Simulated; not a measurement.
An ordered 6-atom cell of B3Sb2P on the zincblende lattice (P3m1) at its r2SCAN geometry, run in a plane-wave code at 3 levels of theory. All values are calculated for a non-magnetic cell, which may be hypothetical.

The PBE+SOC input:
```yaml
crystal:
  lattice:
    - [3.5565541834, 0.0, 0.0]
    - [-1.7782770917, 3.0800662728, 0.0]
    - [0.0, 0.0, 8.7212727835]
  atoms:
    - { symbol: P, position: [0.0, 0.0, -0.0061878397] }
    - { symbol: Sb, position: [0.3333333333, 0.6666666667, 0.3258311825] }
    - { symbol: Sb, position: [0.6666666667, 0.3333333333, 0.6770184254] }
    - { symbol: B, position: [0.3333333333, 0.6666666667, 0.0634374371] }
    - { symbol: B, position: [0.6666666667, 0.3333333333, 0.4184725168] }
    - { symbol: B, position: [0.0, 0.0, 0.771428278] }
kpoints:
  mp_grid: { grid: [12, 12, 4] }
  band_path:
    path:
      - [0.0, 0.0, 0.0]
      - [0.5, 0.0, 0.0]
      - [0.3333333333, 0.3333333333, 0.0]
      - [0.0, 0.0, 0.5]
      - [0.5, 0.0, 0.5]
      - [0.3333333333, 0.3333333333, 0.5]
      - [0.0, 0.414062, 0.192708]
    npoints: 1
hamiltonian:
  xc: pbe
scf:
  occupations: { method: fermi_dirac, width: 0.02 }
  n_extra_bands: 10
magnetization:
  noncollinear: true
  spin_orbit: true
output:
  forces: true
  stress: true
  eigenvalues: true
```

Main results, then, where recorded, the levels near the gap in eV from the Fermi energy (columns number the bands from 0), one row a point of the path (Γ, M, K, A, L, H, (0, 0.414, 0.193)):
```
Crystal: 6 atoms, lattice volume = 95.537 Å³
Symmetry: 6 space group operations + 6 with time reversal
Magnetic group: BNS 156.50 (UNI 1280)
```
```
Basis set: ecut = 420 eV, 1835 PW (Γ)
k-points: 69 of 576 (time reversal used)
SCF converged after 9 iterations
Free energy (F): -14195.765520 eV
Fermi energy:    10.801943 eV
--- Forces (eV/Å), atoms counted from 1 ---
  atom   1  P       0.00000      0.00000      0.07797
  atom   2  Sb      0.00000      0.00000    -0.05679
  atom   3  Sb      0.00000      0.00000    -0.02770
  atom   4  B       0.00000      0.00000    -0.07951
  atom   5  B       0.00000      0.00000      0.03281
  atom   6  B       0.00000      0.00000      0.05326
--- Stress (GPa, compression-positive) ---
        1.298482       0.000000       0.000000
        0.000000       1.298482       0.000000
        0.000000       0.000000       1.345656
  P = ⅓ Tr σ = 1.3142 GPa (13.142 kbar)
```
```tsv
band_38	band_39	band_40	band_41	band_42	band_43	band_44	band_45	band_46	band_47	band_48	band_49
-0.902	-0.902	-0.369	-0.369	-0.206	-0.206	0.684	0.684	2.110	2.110	2.323	2.323
-3.800	-3.800	-2.992	-2.992	-2.566	-2.566	0.271	0.271	0.677	0.677	2.021	2.021
-3.917	-3.906	-3.297	-3.251	-3.066	-2.993	1.321	1.358	1.562	1.579	1.595	1.624
-0.988	-0.988	-0.855	-0.855	-0.631	-0.631	0.641	0.641	2.553	2.553	2.631	2.631
-3.508	-3.508	-2.367	-2.367	-2.013	-2.013	0.415	0.415	1.395	1.395	1.779	1.779
-4.658	-4.580	-4.083	-3.954	-3.938	-3.876	2.860	2.918	3.189	3.193	3.282	3.303
-3.153	-3.144	-2.575	-2.522	-2.183	-2.176	0.227	0.230	0.975	0.985	1.905	1.911
```

The PBE+SOC gap is indirect, 0.43 eV (Γ to k = (0, 0.414, 0.193)), below the direct gap of 0.89 eV at Γ.

HSE06. Against the first input these blocks differ (the band path and keys that only write files left aside):
```yaml
kpoints:
  mp_grid: { grid: [6, 6, 2] }
hamiltonian:
  xc: hse06
scf:
  occupations: { method: fixed }
  n_extra_bands: 5
```
(magnetization left out)

```
Basis set: ecut = 420 eV, 1835 PW (Γ)
k-points: 14 of 72 (time reversal used)
Exchange kernel: α = 0.2500, screened, ω = 0.2079 Å⁻¹, Wigner–Seitz truncation, v(0) = 1044.1829 eV·Å³, q-mesh 6×6×2
hybrid outer 1: dexx = +1.168e-2 eV, tail = 5.15e-5 eV
hybrid outer 2: dexx = +8.323e-7 eV, tail = 1.10e-8 eV, Δε = 1.09e-3 eV, ΔF = 4.11e-3 eV/Å
hybrid SCF converged: 2 outer / 13 inner (+6 warm-up)
Free energy (F): -14200.536771 eV
Fermi energy:    10.211086 eV
--- Forces (eV/Å), atoms counted from 1 ---
  atom   1  P       0.00000      0.00000      0.03689
  atom   2  Sb      0.00000      0.00000      0.01514
  atom   3  Sb      0.00000      0.00000      0.03509
  atom   4  B       0.00000      0.00000    -0.00719
  atom   5  B       0.00000      0.00000    -0.01884
  atom   6  B       0.00000      0.00000    -0.06115
--- Stress (GPa, compression-positive) ---
       -1.411028       0.000000       0.000000
        0.000000      -1.411028       0.000000
        0.000000       0.000000      -1.632921
  P = ⅓ Tr σ = -1.4850 GPa (-14.850 kbar)
```
```tsv
band_19	band_20	band_21	band_22	band_23	band_24
-0.620	0.000	0.000	1.659	3.285	3.285
-3.837	-2.999	-2.510	1.096	1.554	2.987
-4.009	-3.271	-3.017	2.250	2.501	2.513
-0.898	-0.456	-0.456	1.619	3.697	3.697
-3.562	-2.228	-1.951	1.304	2.253	2.799
-4.776	-4.020	-4.015	3.862	4.321	4.340
-3.164	-2.419	-2.119	1.056	1.882	2.850
```

The HSE06 gap is indirect, 1.06 eV (Γ to k = (0, 0.414, 0.193)), below the direct gap of 1.66 eV at Γ. The mean pressure at these positions is -1.5 GPa, compression counted positive. The stress of a hybrid is loosely converged here.

Task: In the first input these blocks are replaced (the band path and keys that only write files left aside):
```yaml
kpoints:
  mp_grid: { grid: [6, 6, 2] }
hamiltonian:
  xc: pbe0
scf:
  occupations: { method: fixed }
  n_extra_bands: 5
```
(magnetization left out)
What comes out?

Result:
```
Basis set: ecut = 420 eV, 1835 PW (Γ)
k-points: 14 of 72 (time reversal used)
hybrid outer 1: dexx = +1.848e-2 eV, tail = 7.00e-5 eV
hybrid outer 2: dexx = +2.362e-6 eV, tail = 2.05e-8 eV, Δε = 1.89e-3 eV, ΔF = 1.34e-2 eV/Å
hybrid outer 3: dexx = +6.569e-10 eV, tail = 3.55e-10 eV, Δε = 4.90e-5 eV, ΔF = 7.75e-5 eV/Å
hybrid SCF converged: 3 outer / 15 inner (+6 warm-up)
Free energy (F): -14199.276714 eV
Fermi energy:    9.890920 eV
--- Forces (eV/Å), atoms counted from 1 ---
  atom   1  P       0.00000      0.00000      0.03863
  atom   2  Sb      0.00000      0.00000      0.01562
  atom   3  Sb      0.00000      0.00000      0.03992
  atom   4  B       0.00000      0.00000    -0.00090
  atom   5  B       0.00000      0.00000    -0.01999
  atom   6  B       0.00000      0.00000    -0.07329
--- Stress (GPa, compression-positive) ---
       -1.547967       0.000000       0.000000
        0.000000      -1.547967       0.000000
        0.000000       0.000000      -1.736498
  P = ⅓ Tr σ = -1.6108 GPa (-16.108 kbar)
```
```tsv
band_19	band_20	band_21	band_22	band_23	band_24
-0.627	0.000	0.000	2.322	3.946	3.946
-3.897	-3.046	-2.551	1.761	2.219	3.659
-4.068	-3.316	-3.061	2.915	3.169	3.182
-0.918	-0.467	-0.467	2.280	4.378	4.378
-3.615	-2.261	-1.983	1.972	2.921	3.469
-4.848	-4.083	-4.075	4.548	5.015	5.030
-3.212	-2.436	-2.152	1.713	2.548	3.519
```
PBE0 gives an indirect gap of 1.71 eV, from Γ to k = (0, 0.414, 0.193); the least direct gap is 2.32 eV at Γ. The mean pressure at these positions is -1.6 GPa, compression counted positive. (The program warns that its thresholds are loose for a hybrid's stress.)

The hybrids run on coarser meshes, which limits their stresses and small splittings of levels.

Totals of different functionals, or with and without spin-orbit coupling, can't be compared.

Only the levels marked +SOC include spin-orbit coupling.

The meshes of the hybrids are coarse, so their gaps aren't converged to the digits shown.

Timing: 6 timed runs behind this (inputs of 6 atoms) needed 15 s to 4.1 min of wall time each (median 69 s), on 4 threads of Intel Xeon at 2.5 GHz (Skylake/Cascade Lake). Among them: PBE band structure, 15 s; PBE relaxation, 66 s; r2SCAN relaxation, 71 s; PBE0 single point, 3.1 min; HSE06 single point, 4.1 min. Launch command: `dft run input.yaml --threads 4 --pin off --max-ram 6451MiB --backend cpu --events-out ev --progress --plain --runs-dir out`. This isn't a like-for-like benchmark. The hosts were shared, and the program was a development build.
